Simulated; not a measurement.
Level of theory: DFT PBE, scalar-relativistic, plane waves, PAW, and for the lanthanide a 4f-in-core norm-conserving potential. Cutoff 770 eV, Γ-centred meshes of about 0.25 Å⁻¹ or finer for metals and 0.3 Å⁻¹ for insulators (2π included), Gaussian smearing. No spin polarisation.

This relaxed ErB₂C₂ cell comes from a structure search over trial cells.

```xyz
5
Lattice="2.9519 0.0000 0.0000 -1.4760 2.5565 0.0000 0.0000 0.0000 5.7118" Properties=species:S:1:pos:R:3 pbc="T T T"
Er    0.0000    0.0000    0.0000
B     0.0000    1.7043    3.5954
B     1.4760    0.8522    2.1164
C     0.0000    1.7043    1.8266
C     1.4760    0.8522    3.8852
```

Question: Is this structure dynamically stable?

Answer: As far as tested, yes. The phonons on a 3×3×1 q mesh of the computed 5-atom cell show no imaginary mode. (Phonon run: 12×12×6 k mesh, Gaussian smearing of 0.10 eV.) After random moves of the atoms it relaxes back. The optical modes at Γ run from 254 to 819 cm⁻¹, and the highest mode on the mesh lies at 853 cm⁻¹. Er has 6 C at 2.50 Å and 6 B at 2.72 Å; B has 4 C at 1.73–1.77 Å, 3 B at 2.26 Å and 3 Er at 2.72 Å; C is surrounded by 4 B at 1.73–1.77 Å and 3 Er at 2.50 Å. The phonon run warned that its eigensolver hadn't fully converged.

An odd number of valence electrons (the lanthanide is held trivalent, its 4f shell in the core) allows no gap without spin; another valence of the lanthanide, a larger cell or a magnetic state could open one. Phonons of metals hang on the k mesh and the smearing.

The lanthanide is trivalent by construction, without f bands, f moments or other valences.

Wall-clock times, where recorded: PBE cell relaxation (5 atoms), 44 s on one thread; PBE phonon run, 4.8 min on 3 threads. They ran on Intel Xeon 6975P-C (Granite Rapids). Launch command of the longer: `dft run input.yaml --threads 3 --pin off --max-ram 8448MiB --backend cpu --events-out ev --progress --plain --runs-dir out`. Each time covers all that its run computed. The hosts were shared, and the program was a development build.
